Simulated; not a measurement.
Input

```yaml
crystal:
  lattice:
    - [0.0, 1.9558504373, 1.9558504373]
    - [1.9558504373, 0.0, 1.9558504373]
    - [1.9558504373, 1.9558504373, 0.0]
  atoms:
    - { symbol: Pd, position: [0.0, 0.0, 0.0] }
hamiltonian:
  xc: r2scan
  pseudopotentials:
    kind: paw
    paw:
      Pd: "pseudopotentials/Pd.paw"
basis:
  ecutwfc: 500
  fft_grid_basis: typed
kpoints:
  mp_grid: { grid: [23, 23, 23], shift: [0, 0, 0] }
magnetization:
  spin_polarized: false
scf:
  occupations: { method: fermi_dirac, width: 0.1 }
```

Output

```
Engine: dft, x86_64-unknown-linux-gnu
Pseudopotentials: kind: paw
Pseudopotential: Pd, paw, valence charge 18, recommended cutoff 500 eV (meta_gga) 
Functional definition: r2SCAN
  parameter k0 = 0.174
  parameter k1 = 0.065
  parameter a1 = 4.9479
  exchange = r2scan_x(k0 = k0, k1 = k1, a1 = a1)
  correlation = r2scan_c
Crystal: 1 atoms, lattice volume = 14.964 Å³
Basis set: ecut = 500 eV, 339 PW (Γ), exchange–correlation on 96×96×96 points (64 copies of the dense FFT grid, shifted against one another)
Bands: 13, of which v1, the nominal top of the filled ones, is band 9 counted from 1 (8 counted from 0)
Symmetry: 48 space group operations
Space group: Fm-3m (ITA 225), of the structure as read, at distance tolerance 2.5e-5 Å
k-points: 364 of 12167
Non-local potential: Pd, projectors of the file, l = 0: 2, l = 1: 2, l = 2: 2, l = 3: 1
PAW form: soft (Blöchl's): semilocal exchange-correlation on the pseudo side does not see the compensation charge
PAW frozen core: Pd, regenerated for the run's functional (the file was generated under x = pbe(κ = 0.804, μ = 0.2195149727645171), c = pbe(β = 0.06672455060314922))
PAW one-centre angular grid: Pd, 590 points (default); XC on 160 Gauss nodes
Initial density: superposition of atomic densities (neutral atoms: chi_scale 0, normalization atom), corrected by the library's trained network
Initial wavefunctions: pseudopotential atomic-orbital guess
Functional: x = r2scan, c = r2scan; τ floored in thin density (d = 2e-4 eV/Å³)
SCF iter   1: F=—  HF=-6985.762840 eV  |F-HF|=—  |Δ(HF+E_count)|=         —  Δρ=2.05e-2  dr2=4.71e-2  dr2_τ=9.33e-3  ethr=1.77e-3  ⟨swp⟩=5.2  Hψ=27972  notcnv=0
SCF iter   2: F=—  HF=-6985.769244 eV  |F-HF|=—  |Δ(HF+E_count)|=   6.40e-3  Δρ=8.87e-3  dr2=4.04e-3  dr2_τ=1.10e-3  ethr=2.62e-4  ⟨swp⟩=1.9  Hψ=8181  notcnv=0
SCF iter   3: F=—  HF=-6985.770925 eV  |F-HF|=—  |Δ(HF+E_count)|=   1.68e-3  Δρ=4.36e-3  dr2=2.54e-3  dr2_τ=1.27e-4  ethr=2.25e-5  ⟨swp⟩=2.0  Hψ=7908  notcnv=0
SCF iter   4: F=—  HF=-6985.770568 eV  |F-HF|=—  |Δ(HF+E_count)|=   3.57e-4  Δρ=9.37e-4  dr2=1.35e-4  dr2_τ=3.76e-6  ethr=1.41e-5  ⟨swp⟩=2.1  Hψ=6325  notcnv=0
SCF iter   5: F=—  HF=-6985.770581 eV  |F-HF|=—  |Δ(HF+E_count)|=   1.33e-5  Δρ=3.58e-4  dr2=1.58e-5  dr2_τ=8.98e-7  ethr=7.51e-7  ⟨swp⟩=2.1  Hψ=6974  notcnv=0
SCF iter   6: F=—  HF=-6985.770586 eV  |F-HF|=—  |Δ(HF+E_count)|=   5.03e-6  Δρ=1.45e-4  dr2=2.75e-6  dr2_τ=1.03e-7  ethr=8.79e-8  ⟨swp⟩=1.1  Hψ=4921  notcnv=0
SCF iter   7: F=—  HF=-6985.770585 eV  |F-HF|=—  |Δ(HF+E_count)|=   5.33e-7  Δρ=4.10e-5  dr2=2.31e-7  dr2_τ=6.79e-9  ethr=1.53e-8  ⟨swp⟩=2.0  Hψ=6719  notcnv=0
SCF iter   8: F=-6985.770585 eV  HF=-6985.770585 eV  |F-HF|=1.20e-8  |Δ(HF+E_count)|=   4.06e-8  Δρ=1.17e-5  dr2=1.80e-8  dr2_τ=6.64e-10  ethr=5.56e-10  ⟨swp⟩=2.0  Hψ=9539  notcnv=0
SCF 1 converged in 8 iterations: F = -6985.770585 eV  dr2 = 1.80e-8
SCF converged after 8 iterations
Free energy (F): -6985.770585 eV
Harris-Foulkes:  -6985.770585 eV  (|F-HF|=1.20e-8)
Internal energy: -6985.708733 eV  (E = F + TS)
E sigma→0 (E₀):  -6985.739659 eV
Entropy (-TS):   -0.061852 eV (-61.852 meV/atom)
Fermi energy:    19.239448 eV
--- Per-component energies (eV) ---
  E_band       = -160.285413
  E_kinetic    = 515.200357
  E_local      = -1773.166266  (includes V_loc(G=0)·N_el)
  E_nonlocal   = 217.723942
  E_hartree    = 721.477908
  E_xc         = -160.218904
  E_vxc        = -232.350577  (∫ρ·V_xc dr)
  E_paw        = -3772.091583  (= ΣΔE_a)
  E_vpaw       = -347.735791  (= ΣTr[D̂ρ^β])
  E_aug_tail   = 0.000105  (compensation charges beyond the density's cutoff)
  E_vtau       = 17.079840  (kinetic-family band-sum trace: ∫τ·v_τ [+ j·A + Jᵃ·Aᵃ] dr)
  E_ewald      = -2734.182206
  E_core_change = -0.452087  (= ΣΔE_core)
  E_smearing   = -0.061852  (= −TS)
  E_closure    = 0.000000  (closes the sum)
  Σ components = -6985.770585   (vs F -6985.770585, Δ=0.00e0)
```

Run time: the run behind this took 12 s (wall time) on one thread (processor not recorded). The program was a development build.
